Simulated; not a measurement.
The calculation used DFT PBE, scalar-relativistic, plane waves, PAW. All cells share a 420 eV cutoff and Γ-centred k meshes spaced about 0.3 Å⁻¹ or finer (0.25 for metals, 2π included). No spin polarisation.

Structures of Na₂In₂Sn₃, relaxed with PBE:

A.

```cif
data_structure
_symmetry_space_group_name_H-M 'P6/mmm'
_symmetry_Int_Tables_number 191
_cell_length_a 6.1422
_cell_length_b 6.1422
_cell_length_c 6.1968
_cell_angle_alpha 90.000
_cell_angle_beta 90.000
_cell_angle_gamma 120.000
_cell_volume 202.46
loop_
_atom_site_label
_atom_site_type_symbol
_atom_site_symmetry_multiplicity
_atom_site_Wyckoff_symbol
_atom_site_fract_x
_atom_site_fract_y
_atom_site_fract_z
_atom_site_occupancy
Na1 Na 2 e 0.00000 0.00000 0.24599 1
In1 In 2 c 0.33333 0.66667 0.00000 1
Sn1 Sn 3 g 0.50000 0.00000 0.50000 1
```

B.

```cif
data_structure
_symmetry_space_group_name_H-M 'P-4m2'
_symmetry_Int_Tables_number 115
_cell_length_a 4.5484
_cell_length_b 4.5484
_cell_length_c 9.9810
_cell_angle_alpha 90.000
_cell_angle_beta 90.000
_cell_angle_gamma 90.000
_cell_volume 206.48
loop_
_atom_site_label
_atom_site_type_symbol
_atom_site_symmetry_multiplicity
_atom_site_Wyckoff_symbol
_atom_site_fract_x
_atom_site_fract_y
_atom_site_fract_z
_atom_site_occupancy
Na1 Na 1 d 0.00000 0.00000 0.50000 1
Na2 Na 1 a 0.00000 0.00000 0.00000 1
In1 In 2 g 0.00000 0.50000 0.25381 1
Sn1 Sn 2 g 0.00000 0.50000 0.75906 1
Sn2 Sn 1 b 0.50000 0.50000 0.00000 1
```

With PBE the energies per atom relative to A are: B −13 meV.

Problem. Does r2SCAN, as single points on these cells at 500 eV, keep the order?

Solution. The order stays B < A.

| cell | group | coarse PBE screen (meV/atom, to 10) | PBE, fine mesh (meV/atom) | r2SCAN at the PBE cell (meV/atom) | r2SCAN pressure (GPa) | gap PBE (eV) | gap r2SCAN (eV) |
| --- | --- | --- | --- | --- | --- | --- | --- |
| A | P6/mmm | 0 | 0 | 0 | -1.2 | 0.00 | 0.00 |
| B | P-4m2 | 0 | -13 | -41 | -1.2 | 0.00 | 0.00 |

Energies count from A, gaps are read on the mesh, and pressure is positive in compression.

For metals, differences of a few meV/atom aren't resolved. With atoms moved at random, B came back. A had no clear such test and can be a saddle point.

Wall times, where recorded: r2SCAN single point (2 runs, 7 atoms), 51 to 97 s each on one thread; PBE cell relaxation (2 runs, 7 atoms), 3.4 to 4.5 min each on one thread; PBE phonon run, 24 min on 3 threads. They ran on Arm Neoverse V1. Launch command of the longest: `dft run input.yaml --threads 3 --pin off --max-ram 7680MiB --backend cpu --events-out ev --progress --plain --runs-dir out`. Each time covers all that its run computed. The hosts were shared with other jobs. The program was a development build.
